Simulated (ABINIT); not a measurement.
The system is TiSe.

```
Ti Se
1.0
     0.00000    3.10300    3.10300
     3.10300    0.00000    3.10300
     3.10300    3.10300    0.00000
Ti Se
1 1
Direct
  0.00000 0.00000 0.00000
  0.25000 0.25000 0.25000
```

The cell comes from a database or a generator and needn't be the stable form of this composition.

| Quantity | Value |
| --- | --- |
| Program | ABINIT 10.8.3 (patched build) |
| Task | single point |
| Functional | PBE |
| Potentials or basis | JTH PAW PBE v2.0 |
| Cutoff | 408 eV |
| k mesh | 8 × 8 × 8 |
| Occupations | fermi-dirac, width 0.05 eV |
| Spin | no spin polarisation |

On this cell: pressure -9.8 GPa; largest force zero by symmetry; band gap on the k mesh none (metal or under the smearing width).

The same run follows on a disturbed copy (atoms moved at random, drawn with an rms of 0.05 Å):

```
CELL_PARAMETERS angstrom
0.00000 3.10300 3.10300
3.10300 0.00000 3.10300
3.10300 3.10300 0.00000
ATOMIC_POSITIONS crystal
Ti 0.00240 0.99970 0.00142
Se 0.24289 0.24226 0.26553
```

What does the disturbed cell give?

The energy (extrapolated to zero smearing) moves by +2.8 meV/atom; pressure -9.8 GPa; largest force 0.198 eV/Å; band gap on the k mesh none (metal or under the smearing width).

Forces on the atoms (eV/Å):
```
Ti   0.076  0.058 -0.174
Se  -0.076 -0.058  0.174
```

Stress tensor (GPa, compression positive):
```
-9.75  0.50 -0.16
 0.50 -9.74 -0.21
-0.16 -0.21 -9.81
```

Cost: of two timed runs behind this (PBE single point; inputs of 2 atoms), the shorter took 22 s of wall time and the longer 3 min, on one thread of Intel Xeon Platinum 8259CL (Skylake/Cascade Lake). Launch command: `abinit run.abi > log 2>&1`. The hosts were shared, so the times are rough.
